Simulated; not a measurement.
Theory: DFT PBE, scalar-relativistic, plane waves, PAW. All cells share a 420 eV cutoff and Γ-centred k meshes spaced at most about 0.3 Å⁻¹ (about 0.25 or finer for metals, 2π included). No spin polarisation in the final relaxations.

Each of these unrelaxed guesses is relaxed in cell and atoms within its symmetry. A guess keeps its type if space group and coordination stay and the shape of the cell changes little (axis ratios within about 15 %, angles within 6°); the volume may change.

1. Ge3Te2O

```
Ge Te O
1.0
     2.83117    1.63458    4.60059
    -2.83117    1.63458    4.60059
     0.00000   -3.26915    4.60059
Ge Te O
3 2 1
Direct
  0.50000 0.00000 0.00000
  0.00000 0.50000 0.00000
  0.00000 0.00000 0.50000
  0.61708 0.61708 0.61708
  0.38292 0.38292 0.38292
  0.00000 0.00000 0.00000
```

2. Zn2CdSe

```
Zn Cd Se
1.0
     3.63237    0.00000    0.00000
    -1.81619    3.14573    0.00000
     0.00000    0.00000    7.45513
Zn Cd Se
2 1 1
Cartesian
  0.0000 0.0000 1.5084
  0.0000 0.0000 5.9467
  0.0000 0.0000 3.7276
  0.0000 0.0000 0.0000
```

3. SnGeO4

```
Sn Ge O
1.0
     3.52907   -3.52907    0.00000
     3.52907    3.52907    0.00000
     0.00000    0.00000    3.35656
Sn Ge O
1 1 4
Direct
  0.00000 0.00000 0.00000
  0.50000 0.50000 0.50000
  0.69290 0.30710 0.00000
  0.19290 0.19290 0.50000
  0.30710 0.69290 0.00000
  0.80710 0.80710 0.50000
```

4. B5N

```
B N
1.0
     1.94806    1.12472    3.82874
    -1.94806    1.12472    3.82874
     0.00000   -2.24943    3.82874
B N
5 1
Direct
  0.33624 0.00000 0.66376
  0.66376 0.33624 0.00000
  0.00000 0.66376 0.33624
  0.83471 0.83471 0.83471
  0.16529 0.16529 0.16529
  0.50000 0.50000 0.50000
```

5. MgCd2S3

```
Mg Cd S
1.0
    -2.00027    2.00027    8.48645
     2.00027   -2.00027    8.48645
     2.00027    2.00027   -8.48645
Mg Cd S
1 2 3
Direct
  0.00000 0.00000 0.00000
  0.66667 0.66667 0.00000
  0.33333 0.33333 0.00000
  0.83333 0.83333 0.00000
  0.50000 0.50000 0.00000
  0.16667 0.16667 0.00000
```

Task: Which guesses survive the relaxation?

Result: Guesses 3 and 5 keep their type.

```csv
guess,kept,start group,end group,V start (Å³/atom),V end,"b/a and c/a, end over start",nearest neighbours start,nearest neighbours end
1,no,R-3m,R-3m,21.3,21.4,"1.00, 0.72","Ge 6, O 6, Te 16","Ge 4, O 6, Te 4"
2,no,P6/mmm,P6/mmm,21.3,20.6,"1.00, 1.94","Cd 2, Se 2, Zn 1","Cd 8, Se 8, Zn 8"
3,yes,Cmmm,Cmmm,13.9,11.1,"1.02, 0.99","Ge 6, O 3, Sn 6","Ge 6, O 3, Sn 6"
4,no,R32,R-3m,8.4,7.3,-,"B 12, N 12","B 4/9, N 6"
5,yes,I4/mmm,I4/mmm,22.6,19.9,"1.00, 1.00","Cd 6, Mg 6, S 6","Cd 6, Mg 6, S 6"
```

Neighbours count within 15 % of an atom's shortest distance; end groups are read at 0.02 Å (0.05 Å in metals).

Spin–orbit coupling, which can matter for Te, is left out. Cells relaxed within their symmetry can be saddle points.

In counts of neighbours, a slash parts the counts of unlike sites.

Timing: 5 of the runs behind this (PBE cell relaxation; inputs of 4 to 6 atoms) needed 10 s to 13 min of wall time each (median 91 s), on one thread of various AMD EPYC, Arm Neoverse and Intel Xeon processors. Launch command: `dft run input.yaml --threads 1 --pin off --max-ram 2560MiB --backend cpu --events-out ev --progress --plain --runs-dir out`. The hosts were shared, and the program was a development build.
